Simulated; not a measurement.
The guess for Ti₂C was proposed by analogy with related compounds (P-3m1, No. 164). Its size is a guess.

Space group P-3m1 (No. 164). a = 3.060 Å, b = 3.060 Å, c = 4.850 Å, α = 90.00°, β = 90.00°, γ = 120.00°
| atom | site | symmetry | x | y | z |
| --- | --- | --- | --- | --- | --- |
| Ti | 2d | 3m. | 0.6667 | 0.3333 | 0.7500 |
| C | 1a | -3m. | 0.0000 | 0.0000 | 0.0000 |

These are results of an electronic-structure code, DFT PBE, scalar-relativistic, plane waves, PAW, not measurements. Cutoff 420 eV, Gaussian smearing, Γ-centred meshes. Cell and atoms relax first on a coarse mesh, the cell is then made exact in the group found at 0.06 to 0.08 Å, and last on a converged mesh; the steps can't lower the symmetry of their start. No spin polarisation.

A guess keeps its type if space group and coordination stay and the shape of the cell changes little (axis ratios within about 15 %, angles within 6°); the volume may change.

Question: Will the relaxed cell still be of the starting type?

Answer: It keeps its type. The symmetry stays P-3m1 (No. 164). The end has the anti-cadmium iodide type. The volume per atom grows by 1.9 %, from 13.1 to 13.4 Å³. The shortest distance goes from 2.14 Å (Ti–C) to 2.11 Å (Ti–C). The ratio c/a of the conventional cell changes by a factor of 1.01. Counting neighbours within 15 % of an atom's shortest distance, the start has C 6, Ti 3 and the end C 6, Ti 3.

Formation energies are uncorrected and refer to the elements' standard structures at the same level.

Question: At what energy does it end?

Answer: −0.61 eV/atom.

The last run used a 12×12×8 mesh (in the run's order of axes) for its 3-atom cell and Gaussian smearing of 0.10 eV. The reference form of C is held partly by dispersion forces, which this level lacks. A structure relaxed within its symmetry needn't be a true minimum. Another cell of the same search, in Fd-3m, lies 52 meV/atom lower, so this cell isn't the stable form at this level.

Wall-clock times, where recorded: PBE single point (3 atoms), 11 s; PBE cell relaxation (3 runs, 3 to 12 atoms), 20 s to 2.6 min each. They ran on one thread of AMD EPYC (Zen 3). Launch command: `dft run input.yaml --threads 1 --pin off --max-ram 2560MiB --backend cpu --events-out ev --progress --plain --runs-dir out`. The times give a sense of scale, and aren't a controlled comparison. The hosts were shared, so the times are rough. The program was a development build.
